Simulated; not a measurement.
A crystal relaxed with r2SCAN has space group Pmm2 (No. 25) and a = 4.099 Å, b = 8.112 Å, c = 4.158 Å.

```tsv
atom	site	x	y	z
Xx	2h	0.5000	0.2419	0.4184
Ti	1a	0.0000	0.0000	0.8932
O	1c	0.5000	0.0000	0.9324
O	2g	0.0000	0.2400	0.9384
O	1a	0.0000	0.0000	0.4565
Hf	1b	0.0000	0.5000	0.9265
O	1d	0.5000	0.5000	0.9286
O	1b	0.0000	0.5000	0.4294
```

With r2SCAN the valence top lies at U and the conduction bottom at Y–Γ (0.50 of the way from Y), 2.84 eV higher; the smallest vertical gap, at Γ, is 3.13 eV. HSE06 gives an indirect gap of 3.95 eV, from U to Y–Γ (0.70 of the way from Y); the least direct gap is 4.27 eV at Γ. PBE gives an indirect gap of 2.48 eV, from U to Y–Γ (0.70 of the way from Y); the least direct gap is 2.76 eV at Γ. Meshes: r2SCAN 6×4×6, HSE06 4×2×4, PBE 6×4×6. r2SCAN's ε∞ is 4.9 along x and y, 4.6 along z.

Task: Which element is Xx?
A. Ba
B. Mg
C. Be
D. Sr

Result: A. Xx is Ba: a 10-atom cell of Ba2HfTiO6 built on tetragonal BaTiO3 (relaxed group Pmm2). Ba has 12 O at 2.82–2.98 Å; Ti has 6 O at 1.82–2.34 Å; O has 2 Ti at 2.06 Å and 4 Ba at 2.82–2.90 Å; O has 1 Ti at 1.96 Å and 1 Hf at 2.11 Å and 4 Ba at 2.86–2.98 Å; O has 2 Ti at 1.82–2.34 Å and 4 Ba at 2.84 Å; Hf has 6 O at 2.05–2.11 Å; O has 2 Hf at 2.05 Å and 4 Ba at 2.92–2.98 Å; O has 2 Hf at 2.07–2.09 Å and 4 Ba at 2.93 Å.

The calculation is spin-unpolarised, and the structure need not be a phase that has been made.

No spin-orbit coupling is included; it can move band edges with weight on the heavy atoms by tenths of an eV.

Where an edge lies off the special points, it is a point of the mesh or the k point where a search put PBE's edge or least direct gap, reused for the other functionals, whose own edges may lie a little apart.

The meshes of the hybrids are coarse, so their gaps aren't converged to the digits shown.

For a response run the program warns that the ground state's bands aren't all converged, so ε∞ carries an extra error.

Run times: 7 timed runs behind this (inputs of 10 atoms) took 34 s to 3.3 min of wall time each (median 89 s), on 2 threads of AMD EPYC 7R13 (Zen 3), plus one NVIDIA H100 GPU for 3 of the runs. For example: PBE band structure, 34 s on 2 threads; r2SCAN single point, 39 s on 2 threads; HSE06 single point, 89 s on one NVIDIA H100 GPU, with 2 threads; r2SCAN relaxation, 3.2 min on 2 threads; PBE relaxation, 3.3 min on 2 threads. Each time covers all that its run computed. The hosts were shared with other jobs. The program was a development build.
